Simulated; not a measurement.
# MnAl₂O₄: Contact hyperfine fields

Cell: a Materials Project structure (computed, not necessarily an observed phase), its atoms then relaxed with PBE in this cell.

```cif
data_structure
_symmetry_space_group_name_H-M 'P 1'
_symmetry_Int_Tables_number 1
_cell_length_a 5.7888
_cell_length_b 5.7888
_cell_length_c 5.7888
_cell_angle_alpha 60.000
_cell_angle_beta 60.000
_cell_angle_gamma 60.000
_cell_volume 137.17
loop_
_atom_site_label
_atom_site_type_symbol
_atom_site_fract_x
_atom_site_fract_y
_atom_site_fract_z
_atom_site_occupancy
Mn1 Mn 0.25000 0.25000 0.25000 1
Mn2 Mn 0.00000 0.00000 0.00000 1
Al3 Al 0.62500 0.62500 0.12500 1
Al4 Al 0.12500 0.62500 0.62500 1
Al5 Al 0.62500 0.62500 0.62500 1
Al6 Al 0.62500 0.12500 0.62500 1
O7 O 0.39079 0.39079 0.39079 1
O8 O 0.85921 0.42236 0.85921 1
O9 O 0.82764 0.39079 0.39079 1
O10 O 0.39079 0.39079 0.82764 1
O11 O 0.85921 0.85921 0.85921 1
O12 O 0.39079 0.82764 0.39079 1
O13 O 0.85921 0.85921 0.42236 1
O14 O 0.42236 0.85921 0.85921 1
```

Sites (sets of like atoms) are named by element and the number of their first atom in this list.

Computed with an electronic-structure code: DFT, PBE, plane waves and PAW, scalar-relativistic, collinear spin, 420 eV cutoff, Γ-centred 5×5×5 k-points, Fermi–Dirac smearing 0.02 eV. Start moments as typed (μB): -5 5 0 0 0 0 0 0 0 0 0 0 0 0 by atom.

B_c = (2μ₀/3)μB(ρ↑ − ρ↓), with the spin density averaged over the Thomson radius around the nucleus, 7.77 T per e/Å³, positive along the up direction of the run. The valence column is what the valence and semicore waves of the PAW files give as listed; the rest comes from solving these waves and the inner shells again in each spin's potential.

Q: Give the site moments and the Fermi-contact fields.

A: The cell's net moment is 0.00 μB. One atom of each set is listed; on Mn and O some atoms of the set carry the same values with the opposite sign.

| site | atom | m (μB) | B_c (T) | valence column (T) | rest (T) |
| --- | --- | --- | --- | --- | --- |
| Mn | 1 | -3.83 | 29.7 | -41.4 | 71.1 |
| Al | 3 | 0.00 | 0.0 | 0.0 | 0.0 |
| O | 7 | -0.05 | -2.7 | -3.3 | 0.6 |

On Mn the field amounts to -7.8 T per μB of the site's moment: core polarisation sets it against the moment.

At this cell the PBE pressure is 5 GPa, so with PBE the cell would grow if it were relaxed. The entry's cell may itself be off. The magnetic order is the one that the run reached from its start moments, not necessarily the measured one. Semilocal functionals underestimate core polarisation, so for a given moment the contact field on a magnetic ion comes out too small, by up to a factor of two. Orbital and dipolar fields are left out; they are small for half-filled shells and for d³ or d⁸ ions in regular octahedra, but can rival the contact field on other open-shell ions. The positions come from a relaxation that may have had another order of the moments. The zeros on Al can come from up and down neighbours that cancel in this order.

Time and hardware: the run behind this (14 atoms in its input) took 37 s (wall time) on one thread of Arm Neoverse V1. Command: `dft run input.yaml --threads 1 --pin off --max-ram 3072MiB --backend cpu --events-out ev --progress --plain --runs-dir out`. The host was shared with other jobs. The program was a development build.
